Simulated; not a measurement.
Mg started in the widest void in wurtzite GaN, 97 atoms, charge +2

All numbers come from an electronic-structure code (PAW, plane waves, no spin–orbit coupling) at the single k point (¼, ¼, ¼) without its symmetry partners. The atoms were relaxed with PBEsol in a fixed cell; other functionals are single points on those atoms unless said otherwise. The valence top and gap of the host come from its small cell on a dense mesh, with the band extrema sought between the mesh points, lined up by the mean potential, PBEsol gap 1.87 eV, HSE06 gap 3.19 eV. The charge correction uses an assumed dielectric constant of 9.5.

Relaxed structure:

```xyz
97
Lattice="9.5482 0.0000 0.0000 0.0000 11.0254 0.0000 0.0000 0.0000 10.3712" Properties=species:S:1:pos:R:3 pbc="T T T"
Ga    1.5898    0.9016    2.5720
Ga    1.5898    0.9256    7.7729
Ga    0.0313    3.6520    2.5230
Ga    9.5471    3.6709    7.7759
Ga    4.7644    0.9260    2.5822
Ga    4.7645    0.9040    7.7800
Ga    3.1485    3.6521    2.5234
Ga    3.1806    3.6707    7.7758
Ga    1.5898    6.4309    2.5955
Ga    1.5899    6.4389    7.7921
Ga    9.5460    9.1932    2.5904
Ga    0.0115    9.2081    7.7857
Ga    7.9635    0.9259    2.5822
Ga    7.9632    0.9041    7.7801
Ga    6.3639    3.6734    2.5899
Ga    6.3639    3.5674    7.8671
Ga    4.7728    6.4342    2.5971
Ga    4.6831    6.4905    7.8731
Ga    3.1820    9.1931    2.5905
Ga    3.1683    9.2079    7.7856
Ga    7.9551    6.4345    2.5972
Ga    8.0451    6.4908    7.8734
Ga    6.3640    9.2407    2.5322
Ga    6.3641    9.1972    7.7808
Ga    0.0281    1.7913    5.1814
Ga    0.0012    1.8297   10.3504
Ga    3.1527    1.7915    5.1813
Ga    3.1797    1.8297   10.3505
Ga    1.5902    4.6064    5.1914
Ga    1.5905    4.6026   10.3436
Ga    9.5441    7.3533    5.1952
Ga    0.0137    7.3656    0.0304
Ga    6.3646    1.8410    5.1897
Ga    6.3646    1.8164    0.0207
Ga    4.5944    4.4800    5.0426
Ga    4.7657    4.5903    0.0224
Ga    3.1851    7.3529    5.1950
Ga    3.1673    7.3655    0.0305
Ga    1.5906   10.0772    5.1803
Ga    1.5906   10.1105   10.3692
Ga    8.1347    4.4797    5.0421
Ga    7.9633    4.5903    0.0226
Ga    6.3644    7.5824    5.0443
Ga    6.3645    7.3649    0.0284
Ga    4.7428   10.1557    5.1855
Ga    4.7651   10.1109   10.3588
Ga    7.9864   10.1556    5.1855
Ga    7.9641   10.1109   10.3589
N     0.0056    1.8245    1.9264
N     9.5421    1.8443    7.1268
N     3.1749    1.8247    1.9265
N     3.1867    1.8442    7.1266
N     1.5904    4.6085    1.9174
N     1.5902    4.6002    7.1349
N     9.5440    7.3485    1.9777
N     0.0195    7.3683    7.1429
N     6.3644    1.8421    1.9683
N     6.3643    1.8079    7.1368
N     4.7672    4.5916    1.9793
N     4.7976    4.6109    7.1051
N     3.1849    7.3484    1.9778
N     3.1610    7.3682    7.1426
N     1.5904   10.0941    1.9471
N     1.5903   10.1184    7.1288
N     7.9617    4.5918    1.9795
N     7.9316    4.6108    7.1048
N     6.3644    7.3653    1.9858
N     6.3646    7.3284    7.1084
N     4.7602   10.1204    1.9354
N     4.7721   10.0966    7.1313
N     7.9687   10.1203    1.9354
N     7.9568   10.0967    7.1313
N     1.5896    0.8739    4.5261
N     1.5896    0.9176    9.7154
N     0.0985    3.6071    4.4800
N     9.5382    3.6803    9.7189
N     4.7674    0.9523    4.5368
N     4.7756    0.9208    9.7231
N     3.0810    3.6075    4.4806
N     3.1891    3.6801    9.7187
N     1.5893    6.4294    4.5521
N     1.5896    6.4420    9.7355
N     9.5329    9.1773    4.5444
N     0.0007    9.1865    9.7309
N     7.9599    0.9522    4.5368
N     7.9518    0.9208    9.7231
N     6.3637    3.7226    4.5863
N     6.3637    3.6708    9.7723
N     4.8151    6.4081    4.5937
N     4.7686    6.4364    9.7777
N     3.1946    9.1771    4.5444
N     3.1786    9.1865    9.7309
N     7.9120    6.4086    4.5941
N     7.9589    6.4363    9.7778
N     6.3638    9.3334    4.4883
N     6.3637    9.1830    9.7269
Mg    6.3648    5.5242    6.1743
```

Chemical potentials μ are those of reference phases of the elements at zero temperature by the same functional (the usual solids, diamond for C, grey Sn, and the molecules H2, N2, O2, F2, Cl2, Br2 and S8).

```
functional  E(defect) − E(host) − Σ nμ + q·E_VBM (eV)  monopole (eV)  alignment (eV)  formation energy at E_F = VBM (eV)  moment (μB)              wall time, shared host
    PBEsol                                      -0.57           0.83            0.17                                0.43  0 (no spin)  6.6 s on NVIDIA GB200 (relaxation)
     HSE06                                      -1.76           0.83            0.19                               -0.74  0 (no spin)                36 s on NVIDIA GB200
```

HSE06 one-electron levels near the gap (the ten most localised at most), from the host's valence top, not corrected for the charge's images:

```
level (eV)  spin  filling  atoms sharing it  element of the atom with most weight
     -0.19  both     2.00              56.4                                spread
     -0.09  both     2.00              55.7                                spread
```

All elements are taken at their own reference at once; growth conditions shift these energies, within the limits that competing phases set.

One k point and a cell of this size can leave errors of several tenths of an eV in such numbers.

Mg in the void is best read as a closed-shell Mg²⁺ ion that has given up both 3s electrons. The listed levels fit this picture: they are spread over many atoms close to the valence top and give no sign of a localised Mg state in the gap. The relaxed structure follows ionic electrostatics, with Mg sitting off-centre towards three N atoms while the nearby Ga cations are pushed outwards.

The formation energy at the valence top falls from 0.43 eV with PBEsol to -0.74 eV with HSE06, probably in large part because the hybrid places the valence top deeper, which favours a positive charge state. Since the energy of this state rises with the Fermi level, interstitial Mg is most favourable in p-type material, where as a double donor it would compensate the holes that Mg on Ga sites is meant to supply. Whether it actually limits doping depends on its energy relative to that substitutional acceptor, which is not computed here.
